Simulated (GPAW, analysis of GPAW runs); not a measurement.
**Hyperfine coupling of the neutral bond-centred H (muonium) in Ge (PBE) (GPAW)**

How near does this set-up come to the measured hyperfine coupling? Subject: neutral bond-centred H (muonium) in Ge. Set-up: PBE, LCAO dzp, h 0.18, 64-site cell, PBE lattice, k: the zone centre alone then 2x2x2 shifted. The model is a cell of 64 host atoms with 1 H put in. The isotropic coupling follows from the spin density at the nucleus, the nuclear g-factor and the total spin. A larger cell tests how far the defect's images disturb the number.

**The experiment.** 1H (muon value / 3.1833) (muon value divided by the ratio of moments 3.1833; muon (Mu, light H isotope)), printed as -96.5 MHz: -30.31 MHz, by muon spin resonance (leading '2' in as_printed is a garbled minus sign) (quoted in “Muonium as a hydrogen analogue in silicon and germanium: Quantum effects and hyperfine parameters”, 1999, A. R. Porter, M. D. Towler, and R. J. Needs, quoting earlier work (1988)). The calculation is set beside it at the end.

Program: GPAW 26.7.0. Level of theory: GPAW LCAO dzp PAW DFT, PBE; relaxation of all atoms of a defect supercell. Results are calculated unless marked as measured.

## Step 1: The structure

The cell holds 65 atoms: 64 Ge and 1 H. Cell: a = 11.535 Å, b = 11.535 Å, c = 11.535 Å, α = 90.0°, β = 90.0°, γ = 90.0°. It derives from Ge (space group Fd-3m). Nearest the centre at fractional (0.302, 0.330, 0.305): H65 at 0.02 Å, Ge8 at 1.72 Å, Ge4 at 1.72 Å, Ge6 at 2.98 Å, Ge27 at 3.05 Å, Ge49 at 3.08 Å, Ge5 at 3.23 Å, Ge7 at 3.27 Å.

The host's primitive cell comes from a first run (GPAW LCAO dzp PAW DFT, PBE; relaxation of cell and atoms of a defect-free cell): vectors of 4.078, 4.078 and 4.078 Å. That is 23.98 Å³ an atom, 5.9 % over the diffraction cell's volume. The supercell is built on it.

## Step 2: Relaxation, charge 0

Every later number rests on the structure around the defect, so the atoms are relaxed at the host's lattice first.

run.py

```python
import numpy as np
from ase.io import read, write
from ase.parallel import parprint, world
from gpaw import GPAW
from ase.optimize import BFGS

atoms = read('POSCAR')
magmoms = np.zeros(len(atoms))
magmoms[[64, 3, 7, 5]] = 1 / 4
atoms.set_initial_magnetic_moments(magmoms)
calc = GPAW(mode='lcao',
            h=0.18,
            basis='dzp',
            xc='PBE',
            kpts={'size': (1, 1, 1), 'gamma': True},
            occupations={'name': 'fermi-dirac', 'width': 0.01, 'fixmagmom': True},
            nbands=137,
            convergence={'density': 1e-05, 'forces': 0.001},
            maxiter=150,
            symmetry='off',
            txt='gpaw.txt')
atoms.calc = calc
opt = BFGS(atoms, trajectory='relax.traj', logfile='-')
done = opt.run(fmax=0.02, steps=80)
parprint('Converged:', done)
energy = atoms.get_potential_energy()
forces = atoms.get_forces()
parprint(f'Energy: {energy:.6f} eV, largest force {np.linalg.norm(forces, axis=1).max():.4f} eV/A')
calc.write('gs.gpw')
write('final.xyz', atoms)
parprint('Moments:', atoms.get_magnetic_moments().round(3))
for s in range(calc.get_number_of_spins()):
    parprint('Levels (eV), spin', s, calc.get_eigenvalues(kpt=0, spin=s)[-16:].round(3))
```

POSCAR

```
Ge H 
 1.0000000000000000
    11.5346729368570013   -0.0000000000000009   -0.0000000000000015
     0.0000000000000000   11.5346729368569996   -0.0000000000000015
     0.0000000000000000    0.0000000000000009   11.5346729368570013
 Ge  H  
  64   1
Direct
 -0.0006661913250202  0.0014519677270542  0.2493259101213376
 -0.0011020676355471  0.2506965557581103  0.0011430988022151
  0.2512600022370749 -0.0003127844485213  0.0011493376907681
  0.2262015896242530  0.2280629653276840  0.2278296488204877
  0.1241269078896926  0.1246561278425767  0.3735419598334707
  0.1236984312611089  0.3750602546045143  0.1238560126070860
  0.3740635087275732  0.1236902158258140  0.1256433259586268
  0.3987628377751384  0.3968656614334086  0.3967460324935373
 -0.0015023026422455  0.0005262112941565  0.7506874642274125
  0.0004747568831300  0.2506472595622641  0.4984630941238297
  0.2501049633243577 -0.0011627220752453  0.5012819821841583
  0.2483018276955386  0.2503325359209085  0.7501097725439378
  0.1239339261802739  0.1238693944089571  0.8757691790061631
  0.1261244424854229  0.3756111827122212  0.6261698301293964
  0.3745311598136272  0.1238491424385038  0.6237908123350819
  0.3748829574420295  0.3748774118551948  0.8767255988102648
 -0.0003199487374608  0.5009806060062799  0.2513937222007108
 -0.0003638826123366  0.7501438804260379 -0.0016891736650092
  0.2508296824406208  0.4999175980486697  0.0015202808021144
  0.2497228331757063  0.7484028503145154  0.2506153948014396
  0.1258006612720532  0.6247167866271933  0.3734883286240878
  0.1257770768763484  0.8756371543524649  0.1264130122503662
  0.3740610261320262  0.6264321830286599  0.1252712896617799
  0.3750772177034417  0.8763556037921783  0.3760783290859627
 -0.0015609594993141  0.5001463011090660  0.7492594452012933
  0.0002915374960157  0.7482916016059304  0.4999470821617618
  0.2509832055556539  0.5007137450811908  0.5012370493355436
  0.2505464853393421  0.7501510673498998  0.7483614178307565
  0.1264206204206862  0.6258481584625989  0.8744814608503574
  0.1240667899702154  0.8763180223541955  0.6243688466282630
  0.3740478306683178  0.6250430622343378  0.6235515739038580
  0.3762535612183545  0.8742196704762236  0.8759088939418664
  0.5014258286557995  0.0009144483438051  0.2496295761353715
  0.4988459309070837  0.2497863106307315 -0.0012762765070016
  0.7512300385529838 -0.0011724985758709  0.0003444856485467
  0.7508915591099639  0.2512921992804304  0.2492639560316797
  0.6254590798994973  0.1235701085400594  0.3741333542316968
  0.6264609184897816  0.3758869460269949  0.1247076614145754
  0.8744420788824393  0.1233616874566471  0.1251052374648739
  0.8757733136973870  0.3738756893505322  0.3760697334865842
  0.4987682494845480  0.0010386462868852  0.7506406423647146
  0.5004995196080521  0.2483793691605987  0.5003611852805735
  0.7489462552162844 -0.0007749799474250  0.5011381770181021
  0.7514312803297067  0.2508885456661611  0.7504102921277346
  0.6246027197948936  0.1266114717260326  0.8755017422941607
  0.6241025924184906  0.3755540530133759  0.6236237356020475
  0.8733593162817578  0.1255194193070350  0.6252116108141217
  0.8759208594809577  0.3758097260620216  0.8762258789709887
  0.5013561755413025  0.4989204578757017  0.2499576332686904
  0.5010702401988176  0.7489936353541486 -0.0009209968245260
  0.7484726271012527  0.4992841182470155  0.0004013291640215
  0.7483112388208006  0.7496148763374981  0.2500786467431947
  0.6259749924534794  0.6245738942906106  0.3736309703304695
  0.6240252806742130  0.8735725561713470  0.1251369133997929
  0.8759381045104077  0.6257111368369183  0.1262730522633650
  0.8732732199386598  0.8750588335331559  0.3748544388145880
  0.4990088386621020  0.4985971319791259  0.7502366019923488
  0.4998579480901424  0.7514832565385726  0.4991133267954757
  0.7496671930814113  0.5011449965763234  0.4987411747025211
  0.7506911160808963  0.7488833576951635  0.7511322042295733
  0.6245430752649449  0.6234087234309831  0.8755152450161610
  0.6263290985567863  0.8759625482095992  0.6255598354448388
  0.8751828935296702  0.6245436496337428  0.6266627424303790
  0.8734277140819128  0.8743574442181959  0.8753485080985035
  0.3009038767236709  0.3303959065714032  0.3070595539043590
```

On the command line:

```sh
OMP_NUM_THREADS=1 mpirun -n 4 gpaw python run.py > stdout
```

What it wrote:

```text
__  _  _
 | _ |_)|_||  |
 |__||  | ||/\| - 26.7.0

Input parameters:
  mode=LCAO(),
  basis={'default': 'dzp'},
  convergence={'density': 1e-05, 'forces': 0.001},
  h=0.18,
  kpts=MonkhorstPack(size=(1, 1, 1), gamma=True),
  maxiter=150,
  nbands=137,
  occupations=Occupations(name='fermi-dirac', width=0.01, fixmagmom=True),
  symmetry=Symmetry(point_group=False, time_reversal=False),
  xc=XC(name='PBE')

                        Ge             Ge

               Ge   Ge        Ge  Ge
                 Ge  Ge         Ge Ge
           Ge            Ge
            Ge         Ge Ge         Ge
             Ge Ge         Ge  Ge
              Ge        Ge  Ge         Ge
       Ge         Ge  Ge        Ge
               Ge  Gee        Ge Gee
         Ge      Ge   GGe       Ge Ge
           Ge Ge         Ge  Ge
            Ge    H    Ge Ge         Ge
             GeGe          Ge  Ge
              Ge            Ge
       Ge         Ge  Ge        Ge
         Ge        Ge  Ge        Ge

              Ge             Ge

Atoms  # Å, Bohr magnetons
|    | symbol |         x |         y |         z |    initial magnetic moments |
|----|--------|-----------|-----------|-----------|-----------------------------|
|  0 |     Ge | -0.007684 |  0.016748 |  2.875893 | ( 0.0000,  0.0000,  0.0000) |
|  1 |     Ge | -0.012712 |  2.891703 |  0.013185 | ( 0.0000,  0.0000,  0.0000) |
|  2 |     Ge |  2.898202 | -0.003608 |  0.013257 | ( 0.0000,  0.0000,  0.0000) |
|  3 |     Ge |  2.609161 |  2.630632 |  2.627940 | ( 0.0000,  0.0000,  0.2500) |
|  4 |     Ge |  1.431763 |  1.437868 |  4.308684 | ( 0.0000,  0.0000,  0.0000) |
|  5 |     Ge |  1.426821 |  4.326197 |  1.428639 | ( 0.0000,  0.0000,  0.2500) |
|  6 |     Ge |  4.314700 |  1.426726 |  1.449255 | ( 0.0000,  0.0000,  0.0000) |
|  7 |     Ge |  4.599599 |  4.577716 |  4.576336 | ( 0.0000,  0.0000,  0.2500) |
|  8 |     Ge | -0.017329 |  0.006070 |  8.658934 | ( 0.0000,  0.0000,  0.0000) |
|  9 |     Ge |  0.005476 |  2.891134 |  5.749609 | ( 0.0000,  0.0000,  0.0000) |
| 10 |     Ge |  2.884879 | -0.013412 |  5.782124 | ( 0.0000,  0.0000,  0.0000) |
| 11 |     Ge |  2.864080 |  2.887504 |  8.652271 | ( 0.0000,  0.0000,  0.0000) |
| 12 |     Ge |  1.429537 |  1.428793 | 10.101711 | ( 0.0000,  0.0000,  0.0000) |
| 13 |     Ge |  1.454804 |  4.332552 |  7.222664 | ( 0.0000,  0.0000,  0.0000) |
| 14 |     Ge |  4.320094 |  1.428559 |  7.195223 | ( 0.0000,  0.0000,  0.0000) |
| 15 |     Ge |  4.324152 |  4.324088 | 10.112743 | ( 0.0000,  0.0000,  0.0000) |
[...]
| 64 |      H |  3.470828 |  3.811009 |  3.541832 | ( 0.0000,  0.0000,  0.2500) |

Unit cell  # Å
| periodic |         x |         y |         z |   lengths |    angles |
|----------|-----------|-----------|-----------|-----------|-----------|
|      yes | 11.534673 | -0.000000 | -0.000000 | 11.534673 | 90.000000 |
|      yes |  0.000000 | 11.534673 | -0.000000 | 11.534673 | 90.000000 |
|      yes |  0.000000 |  0.000000 | 11.534673 | 11.534673 | 90.000000 |

Number of symmetries: 1
Symmetry operations  # r_c * U_cc + t_c -> r_c
|   | kind |            matrix            |
|---|------|------------------------------|
| 0 |  E   |  1, 0, 0,  0, 1, 0,  0, 0, 1 |

BZ-sampling:
  Number of BZ points: 1
  Number of IBZ points: 1

  Monkhorst-Pack size: [1, 1, 1]
  Monkhorst-Pack shift: [0, 0, 0]

K-points  # in reciprocal-cell coordinates
|   |                                coordinates |     weight |
|---|--------------------------------------------|------------|
| 0 | (  0.00000000,   0.00000000,   0.00000000) | 1.00000000 |

basis functions: 837
Spin-components: 2 (collinear spins)
Bands:           137
Projectors:      323
Spin-degeneracy: 1
Datatype:        <class 'float'>

Density:
  Valence electrons: 257.0
  Components: 2
  Grid points: [64 64 64]
  Charge: 0.0  # |e|

Potential:
  Grid points: [64 64 64]

species:
  Ge:
    name:    Germanium
    Z:       32.0
    valence: 4
    core:    28
    charge:  0.0  # [|e|]
    compensation charges:
      type: gauss
      rc: 0.32  # [Å]
      lmax: 2
    cutoffs:
      filter: 1.77  # [Å]
      core: 3.42  # [Å]
    projectors
    | kind |    occ | energy [eV] | rcut [Å] |
    |------|--------|-------------|----------|
    |   4s |  2.000 |     -11.726 |    1.005 |
    |   4p |  2.000 |      -3.896 |    1.005 |
    |    s |        |      15.485 |    1.005 |
    |    p |        |      23.315 |    1.005 |
    |    d |        |       0.000 |    1.005 |

    LCAO basis set for Ge:
      Name: dzp
      File: <dir>
      Number of radial functions: 5
      Number of spherical harmonics: 13
        l=0, rc=6.6406 Bohr: 4s-sz confined orbital
        l=1, rc=8.9688 Bohr: 4p-sz confined orbital
        l=0, rc=3.7500 Bohr: 4s-dz split-valence wave
        l=1, rc=5.3281 Bohr: 4p-dz split-valence wave
        l=2, rc=8.9688 Bohr: d-type Gaussian polarization
      Number of RI-basis functions 0

  H:
    name:    Hydrogen
    Z:       1.0
    valence: 1
    core:    0
    charge:  0.0  # [|e|]
    compensation charges:
      type: gauss
      rc: 0.15  # [Å]
      lmax: 2
    cutoffs:
      filter: 0.85  # [Å]
      core: 0.53  # [Å]
    projectors
    | kind |    occ | energy [eV] | rcut [Å] |
    |------|--------|-------------|----------|
    |   1s |  1.000 |      -6.494 |    0.476 |
    |    s |        |      20.717 |    0.476 |
    |    p |        |       0.000 |    0.476 |

    LCAO basis set for H:
      Name: dzp
      File: <dir>
      Number of radial functions: 3
      Number of spherical harmonics: 5
        l=0, rc=6.4219 Bohr: 1s-sz confined orbital
        l=0, rc=3.6094 Bohr: 1s-dz split-valence wave
        l=1, rc=6.4219 Bohr: p-type Gaussian polarization
      Number of RI-basis functions 0

Reference energy: -3654261.312723  # eV

eigensolver:
  <gpaw.new.lcao.eigensolver.LCAOEigensolver object at 0x49596aa95b80>
density mixing:
  MSR1-Mixer
  Pratt-step length: 0.05
  Maximum mixing coefficient: 0.75
  Old densities: 10
  SVD Regularization: 0.005
  Good broyden scale: 1.0
  Trust region scale: 1.0
  Backstep threshold: 4.0
  History deletion threshold: 6.0
  Fourier metric: weight=20.0, sigma=0.015

occupation numbers:
  Fixed magnetic moment: 1.000
  Fermi-Dirac:
    width: 0.0100  # eV

FastPoissonSolver using
    Stencil: 6*3+1=19 point O(h^6) finite-difference Laplacian
    FFT axes: [np.int64(0), np.int64(1), np.int64(2)]
    FST axes: []

xc functional:
  name: PBE with 2 nearest neighbor stencil
interpolation: tri-quintic # 5. degree polynomial

                        Ge             Ge

[...]
Unit cell  # Å
| periodic |         x |         y |         z |   lengths |    angles |
|----------|-----------|-----------|-----------|-----------|-----------|
|      yes | 11.534673 | -0.000000 | -0.000000 | 11.534673 | 90.000000 |
|      yes |  0.000000 | 11.534673 | -0.000000 | 11.534673 | 90.000000 |
|      yes |  0.000000 |  0.000000 | 11.534673 | 11.534673 | 90.000000 |

Initialization done in: 5.696 s

convergence criteria:
- Maximum integral of absolute [dens]ity change: 1e-05 electrons / valence electron
- Maximum change in the atomic [forces] across last 2 cycles: 0.001 eV/Ang OR
Maximum error relative to the maximum force is below inf
- Maximum [total energy] change in last 3 cyles: 0.0005 eV / valence electron
- Maximum integral of absolute [eigenst]ate change: 4e-08 eV^2 / valence electron
maximum number of iterations: 150

SCF iterations
|iter     | |      energy | eigst |  dens |force |  magmom |
|---------|-|-------------|-------|-------|------|---------|
|iter:   1| | -275.096829c|      c|       |      |  +1.0000|
[...]
|iter:   9| | -275.096805c|      c| -5.04c|-2.07 |  +1.0000|
|iter:  10| | -275.096804c|      c| -5.19c|-3.60c|  +1.0000|

Converged in 10 steps
SCF loop duration: 155.066 s (15.507 s/step)
Energy contributions relative to reference atoms: (reference = -3654261.312723)

Energy contributions:
  Kinetic:         946.830805
  Coulomb:        -856.160593
  Zero:              1.039082
  External:          0.000000
  Xc:             -366.799718
  Entropy:          -0.012760
  Spinorbit:         0.000000
  ----------------------------
  Free energy:    -275.103184
  Extrapolated:   -275.096804

dipole moment: (-152.458510, 0.118234, 293.689103)  # |e|*Ang

Total magnetic moment: (0.000000, 0.000000, 0.999999)

Local magnetic moments
|        x |        y |         z |
|----------|----------|-----------|
[...]
Fermi levels: 5.403, 5.375
Eigenvalues  # (at kpt = [0.000, 0.000, 0.000])
| band index |      eig [eV] | occ [0-1] |      eig [eV] | occ [0-1] |
|------------|---------------|-----------|---------------|-----------|
[...]
|        ... |               |           |               |           |
[...]
Gap: 0.079 eV
Transition (v -> c):
  (s=1, k=0, n=128, [0.00, 0.00, 0.00]) -> (s=0, k=0, n=129, [0.00, 0.00, 0.00])
No difference between direct/indirect transitions

Forces  # eV/Ang
|        x |        y |        z |
|----------|----------|----------|
[...]
Ge             Ge

[...]
Ge            Ge
            Ge         Ge Ge         Ge
             Ge Ge         Ge  Ge
              Ge        Ge  Ge         Ge
       Ge      Ge Ge  Ge      GeGe
         Ge        Gee  Ge       Gee
                 Ge   Ge        Ge Ge
           Ge  Ge         Ge Ge
            Ge    H    Ge Ge         Ge
             Ge Ge         Ge  Ge
             Ge             Ge
       Ge         Ge  Ge        Ge
         Ge        Ge  Ge        Ge

              Ge             Ge

Atoms  # Å, Bohr magnetons
|    | symbol |         x |         y |         z |    initial magnetic moments |
|----|--------|-----------|-----------|-----------|-----------------------------|
[...]
| 56 |     Ge |  5.785065 |  5.785644 |  8.653606 | ( 0.0000,  0.0000,  0.0021) |
| 57 |     Ge |  5.780458 |  8.676217 |  5.776791 | ( 0.0000,  0.0000,  0.0042) |
| 58 |     Ge |  8.665380 |  5.784160 |  5.772847 | ( 0.0000,  0.0000,  0.0042) |
| 59 |     Ge |  8.660256 |  8.664106 |  8.649581 | ( 0.0000,  0.0000,  0.0075) |
| 60 |     Ge |  7.206542 |  7.201332 | 10.109276 | ( 0.0000,  0.0000,  0.0019) |
| 61 |     Ge |  7.205321 | 10.097672 |  7.225072 | ( 0.0000,  0.0000,  0.0033) |
| 62 |     Ge | 10.089670 |  7.206836 |  7.221860 | ( 0.0000,  0.0000,  0.0033) |
| 63 |     Ge | 10.079912 | 10.086621 | 10.095960 | ( 0.0000,  0.0000,  0.0074) |
| 64 |      H |  3.545053 |  3.690461 |  3.571472 | ( 0.0000,  0.0000, -0.0012) |

Unit cell  # Å
| periodic |         x |         y |         z |   lengths |    angles |
|----------|-----------|-----------|-----------|-----------|-----------|
|      yes | 11.534673 | -0.000000 | -0.000000 | 11.534673 | 90.000000 |
|      yes |  0.000000 | 11.534673 | -0.000000 | 11.534673 | 90.000000 |
|      yes |  0.000000 |  0.000000 | 11.534673 | 11.534673 | 90.000000 |

Initialization done in: 5.619 s

convergence criteria:
- Maximum integral of absolute [dens]ity change: 1e-05 electrons / valence electron
- Maximum change in the atomic [forces] across last 2 cycles: 0.001 eV/Ang OR
Maximum error relative to the maximum force is below inf
- Maximum [total energy] change in last 3 cyles: 0.0005 eV / valence electron
- Maximum integral of absolute [eigenst]ate change: 4e-08 eV^2 / valence electron
maximum number of iterations: 150

SCF iterations
|iter     | |      energy | eigst |  dens |force |  magmom |
|---------|-|-------------|-------|-------|------|---------|
|iter:   1| | -275.096831c|      c|       |      |  +1.0000|
|iter:   2| | -275.096830c|      c| -3.56 |      |  +1.0000|
|iter:   3| | -275.096821c|      c| -3.61 |      |  +1.0000|
|iter:   4| | -275.096826c|      c| -3.84 |      |  +1.0000|
|iter:   5| | -275.096801c|      c| -4.06 |      |  +1.0000|
|iter:   6| | -275.096803c|      c| -4.08 |      |  +1.0000|
|iter:   7| | -275.096798c|      c| -4.35 |      |  +1.0000|
|iter:   8| | -275.096791c|      c| -4.56 |      |  +1.0000|
|iter:   9| | -275.096788c|      c| -4.90 |      |  +1.0000|
|iter:  10| | -275.096787c|      c| -5.04c|-1.96 |  +1.0000|
|iter:  11| | -275.096786c|      c| -5.38c|-3.89c|  +1.0000|

Converged in 11 steps
SCF loop duration: 168.217 s (15.292 s/step)
Energy contributions relative to reference atoms: (reference = -3654261.312723)

Energy contributions:
  Kinetic:         947.136261
  Coulomb:        -856.468798
  Zero:              1.038244
  External:          0.000000
  Xc:             -366.795912
  Entropy:          -0.013164
  Spinorbit:         0.000000
  ----------------------------
  Free energy:    -275.103368
  Extrapolated:   -275.096786

dipole moment: (-152.453713, 0.213071, 293.710874)  # |e|*Ang

Total magnetic moment: (0.000000, 0.000000, 0.999999)

Local magnetic moments
|        x |        y |         z |
|----------|----------|-----------|
[...]
Fermi levels: 5.404, 5.376
Eigenvalues  # (at kpt = [0.000, 0.000, 0.000])
| band index |      eig [eV] | occ [0-1] |      eig [eV] | occ [0-1] |
|------------|---------------|-----------|---------------|-----------|
[...]
|        ... |               |           |               |           |
[...]
|        129 |         5.463 |     0.003 |         5.473 |     0.000 |
|        130 |         5.469 |     0.001 |         5.484 |     0.000 |
|        131 |         5.519 |     0.000 |         5.529 |     0.000 |
|        132 |         5.533 |     0.000 |         5.542 |     0.000 |
|        133 |         5.919 |     0.000 |         5.970 |     0.000 |
|        134 |         6.206 |     0.000 |         6.228 |     0.000 |
|        135 |         6.335 |     0.000 |         6.349 |     0.000 |
|        136 |         6.353 |     0.000 |         6.362 |     0.000 |

Gap: 0.080 eV
Transition (v -> c):
  (s=1, k=0, n=128, [0.00, 0.00, 0.00]) -> (s=0, k=0, n=129, [0.00, 0.00, 0.00])
No difference between direct/indirect transitions

Forces  # eV/Ang
|        x |        y |        z |
|----------|----------|----------|
[...]
|  0.00269 | -0.00250 | -0.00058 |  # Ge  57
|  0.00386 | -0.00077 | -0.00039 |  # Ge  58
| -0.00156 | -0.00353 | -0.00474 |  # Ge  59
| -0.00769 | -0.00361 | -0.00152 |  # Ge  60
| -0.00639 |  0.00402 | -0.00343 |  # Ge  61
| -0.00461 | -0.00466 | -0.00796 |  # Ge  62
| -0.00036 |  0.00494 |  0.00317 |  # Ge  63
|  0.01617 | -0.00767 |  0.00773 |  # H   64

# Writing to gs.gpw (mode='')
```

Run time: 2 h. Hardware: 4 MPI ranks of Arm Neoverse V1, shared host; peak memory 4.4 GiB.

(Part 1 of 2 ends here.)

[Logs are printed without paths, hosts, clocks, repeated set-up lines and the standing remarks that a program may print on its own settings, such as how far it seeks lower states.]

[Hosts, paths, dates, database ids (printed as entryN), source tags and the programs' standing remarks are cut or masked in the printed files.]

[For some hosts the program warned that the k-mesh of the response run may be too coarse for force constants and the static dielectric constant; such warnings are not shown here.]
